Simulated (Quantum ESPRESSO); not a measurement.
Crystal: TePd.

```
CELL_PARAMETERS angstrom
0.00000 3.31060 3.31060
3.31060 0.00000 3.31060
3.31060 3.31060 0.00000
ATOMIC_POSITIONS crystal
Pd 0.00000 0.00000 0.00000
Te 0.25000 0.25000 0.25000
```

Measurements of this composition are mostly on another form, of space group No. 194.

| Quantity | Value |
| --- | --- |
| Program | Quantum ESPRESSO 7.5 |
| Task | phonons |
| Functional | PBEsol |
| Dispersion | D3(BJ) |
| Potentials or basis | GBRV 1.5 PBEsol |
| Cutoff | 612 eV |
| Density cutoff | 4898 eV |
| k mesh | 4 × 4 × 4, shifted |
| Occupations | gaussian, width 0.136 eV |
| Spin | no spin polarisation |
| Mixing beta | 0.5 |
| Most SCF iterations | 120 |
| SCF threshold | 4e-10 Ry |

At Γ the optical frequencies are 84 84 84 cm⁻¹, at a pressure of -12.5 GPa.

Q: How do the modes respond when the cell is scaled evenly, at fixed shape?

A: The highest mode has a Grüneisen parameter of 3.98 and moves by +76.1 cm⁻¹ per GPa. None of the listed modes softens on compression. The pressures give a bulk modulus of about 4 GPa.

Frequencies at 99 % and 101 % of the volume (pressures -12.4 and -12.5 GPa), ions relaxed:
| mode | 99 % (cm⁻¹) | 101 % (cm⁻¹) | Grüneisen parameter |
| --- | --- | --- | --- |
| 4 | 87.3 | 80.6 | 3.98 |
| 5 | 87.3 | 80.6 | 3.98 |
| 6 | 87.3 | 80.6 | 3.98 |

Modes are matched by their order; those that don't vary smoothly over the three volumes are left out.

Caveat: the k mesh is coarse (spacing up to 0.41 Å⁻¹), so the values aren't converged; the mesh is thin for the phonons of a metal; the cell is more than 3 GPa from zero pressure, which shifts response properties; pairwise dispersion overbinds metals, which lowers pressure and volume.

The Quantum ESPRESSO run behind this took 12 min of wall time on one thread of AMD EPYC 7R43 (Zen 3). The host was shared with other jobs.
